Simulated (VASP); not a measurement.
Set up this calculation in VASP 6.6.1, as the native input.

```yaml
Task: relaxation of the atoms
Functional: PBE
Potentials_or_basis: VASP PAW PBE potentials, release 64 (Li_sv, F)
Cutoff: 520 eV
k_mesh: 9 × 9 × 1
Occupations: gaussian, width 0.03 eV
Spin: no spin polarisation
Dipole_correction: yes
Further_INCAR_settings: ALGO = Normal; EDIFF = 1e-06; IBRION = 2; EDIFFG = -0.01; NSW = 90
```

The structure of LiF lies in POSCAR:

```
LiF
1.0
    2.8666675000      0.0000000000      0.0000000000
    0.0000000000      2.8666675000      0.0000000000
    0.0000000000      0.0000000000     20.0811200000
Li F
4 4
Direct
    0.0000000000      0.0000000000      0.3485861300
    0.5000000000      0.5000000000      0.4495287100
    0.0000000000      0.0000000000      0.5504712900
    0.5000000000      0.5000000000      0.6514138700
    0.5000000000      0.5000000000      0.3485861300
    0.0000000000      0.0000000000      0.4495287100
    0.5000000000      0.5000000000      0.5504712900
    0.0000000000      0.0000000000      0.6514138700
```

The cell was built by a generator and needn't be a form met in nature.

These files were run (other wordings do the same):

INCAR

```
SYSTEM = LiF
ALGO = Normal
DIPOL = 0.5 0.5 0.500
EDIFF = 1E-6
EDIFFG = -0.01
ENCUT = 520
GGA = PE
IBRION = 2
IDIPOL = 3
ISIF = 2
ISMEAR = 0
KPAR = 2
LASPH = .True.
LCHARG = .False.
LDIPOL = .True.
LREAL = .False.
LWAVE = .False.
NELM = 120
NSW = 90
PREC = Accurate
SIGMA = 0.03
```

KPOINTS

```
k-points
0
Gamma
  9 9 1
  0 0 0
```

Potentials or basis: VASP PAW PBE potentials, release 64 (Li_sv, F).

Run with:

```sh
$ cat potpaw_PBE.64/Li_sv/POTCAR potpaw_PBE.64/F/POTCAR > POTCAR
$ mpirun -np 2 vasp_std > vasp.out
```

Results of the run:

The energy gained by relaxing is 2.6 meV/atom, the ionic steps are 8 and the largest force after relaxing is 0.003 eV/Å. The band gap on the k mesh is 6.83 eV, indirect (least direct gap 6.93 eV).

It took 2.8 min on 2 MPI ranks on Intel(R) Xeon(R) Platinum 8488C (Sapphire Rapids), on a shared host, peak memory 0.28 GiB a rank.
